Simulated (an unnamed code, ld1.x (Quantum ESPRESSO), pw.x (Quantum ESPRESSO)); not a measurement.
# Equation-of-state test of one RRKJ potential (boron (B))

| Item | Value |
| --- | --- |
| Element | B (Z = 5) |
| Generator | ld1.x (Quantum ESPRESSO) 7.5 |
| Type | norm-conserving RRKJ (Kleinman–Bylander form) |
| Functional | LDA (PW92) |
| Relativity | scalar-relativistic |
| Frozen core | [He] |
| Valence charge | 3 |
| Reference configuration | 2s2 2p0 (charge +1) |
| Partial waves | 2p (bound, empty): rc 3.10 bohr; 2s (bound): rc 1.10 bohr |
| Local potential | the s channel |
| Core correction | a·sin(br)/r model core, default radius (core density twice the valence density) |

Crystal test: sc B in pw.x 7.5, no spin, 17³ k-points, Fermi–Dirac smearing 0.01 Ry, cutoffs 85/340 Ry. The reference is all-electron LAPW (unnamed code) with the same functional, mesh and smearing; V0 and B0 come from Birch–Murnaghan fits to the pressures at five volumes. Errors are pseudo minus all-electron; Δ is the rms difference of the E(V) curves that follow from these fits, minima aligned, over ±6 % about the mean V0. Mesh and smearing are coarse, so the numbers serve the comparison and aren't converged zero-temperature values; the lattice is a test structure that the element need not adopt.

```csv
V (Å³/atom),P all-electron (GPa),P pseudo (GPa)
6.193,12.68,-71.38
6.356,5.37,-71.64
6.519,-1.14,-71.72
6.682,-6.94,-71.66
6.845,-12.11,-71.48
```

All-electron: a0 = 1.865 Å (V0 = 6.49 Å³/atom), B0 = 249.7 GPa.

Pseudopotential: mean pressure error (GPa): -71.15. The pressure does not cross zero within the volumes sampled, so no fit is given. The largest radius (3.10 bohr) exceeds half the bond length (1.77 bohr), so the spheres overlap, which is one possible source of error among others. This is a poor potential for the solid. The pseudo pressure rises with volume over part of the range, a mechanical instability.

Q: At the middle volume, how do free energy and pressure move when the wave cutoff is lowered (ecutrho kept at four times it)?

A:

| cutoff (Ry) | shift of F (meV/atom) | shift of P (GPa) |
| --- | --- | --- |
| 38 | +44.2 | -0.81 |
| 51 | +19.8 | -1.47 |
| 68 | +1.9 | -0.39 |

Input at the middle volume:

```
&control
  calculation='scf', prefix='x', pseudo_dir='./', outdir='./tmp', tstress=.true., disk_io='low'
/
&system
  ibrav=0, nat=1, ntyp=1, ecutwfc=85, ecutrho=340, nbnd=8,
  occupations='smearing', smearing='fd', degauss=0.01
/
&electrons
  conv_thr=1e-09, mixing_beta=0.4, electron_maxstep=70
/
ATOMIC_SPECIES
B 1.0 B.UPF
CELL_PARAMETERS angstrom
  1.86807221 0.00000000 0.00000000
  0.00000000 1.86807221 0.00000000
  0.00000000 0.00000000 1.86807221
ATOMIC_POSITIONS crystal
B 0.0000 0.0000 0.0000
K_POINTS automatic
17 17 17 0 0 0
```

```bash
pw.x < B.scf.in > B.scf.out
```

Lines of the output:

```
Message from routine setup:
     using ibrav=0 with symmetry is DISCOURAGED, use correct ibrav instead
     lattice parameter (alat)  =       3.5301  a.u.
     unit-cell volume          =      43.9924 (a.u.)^3
     number of electrons       =         3.00
     number of Kohn-Sham states=            8
     kinetic-energy cutoff     =      85.0000  Ry
     charge density cutoff     =     340.0000  Ry
     scf convergence threshold =      1.0E-09
     Exchange-correlation= PW
     number of k points=   165  Fermi-Dirac smearing, width (Ry)=  0.0100
     iteration #  1     ecut=    85.00 Ry     beta= 0.40
     total energy              =      -6.16119430 Ry
     estimated scf accuracy    <       0.01321806 Ry
     iteration #  2     ecut=    85.00 Ry     beta= 0.40
     total energy              =      -6.15955350 Ry
     estimated scf accuracy    <       0.00425756 Ry
     iteration #  3     ecut=    85.00 Ry     beta= 0.40
     total energy              =      -6.15972122 Ry
     estimated scf accuracy    <       0.00001703 Ry
     iteration #  4     ecut=    85.00 Ry     beta= 0.40
     total energy              =      -6.15972195 Ry
     estimated scf accuracy    <       0.00000003 Ry
     iteration #  5     ecut=    85.00 Ry     beta= 0.40
     total energy              =      -6.15972196 Ry
     estimated scf accuracy    <          4.4E-09 Ry
     iteration #  6     ecut=    85.00 Ry     beta= 0.40
     the Fermi energy is     9.7363 ev
!    total energy              =      -6.15972196 Ry
     estimated scf accuracy    <          2.5E-10 Ry
     smearing contrib. (-TS)   =      -0.00154362 Ry
     The total energy is F=E-TS. E is the sum of the following terms:
     one-electron contribution =       3.69536697 Ry
     hartree contribution      =       0.06113213 Ry
     xc contribution           =      -2.68107136 Ry
     ewald contribution        =      -7.23360608 Ry
     convergence has been achieved in   6 iterations
          total   stress  (Ry/bohr**3)                   (kbar)     P=     -717.19
```

The run at the middle volume (165 k-points, 6 iterations) took about 6.9 s on one core of a shared host (Neoverse-V1, 32 threads, 247 GiB, load 9).
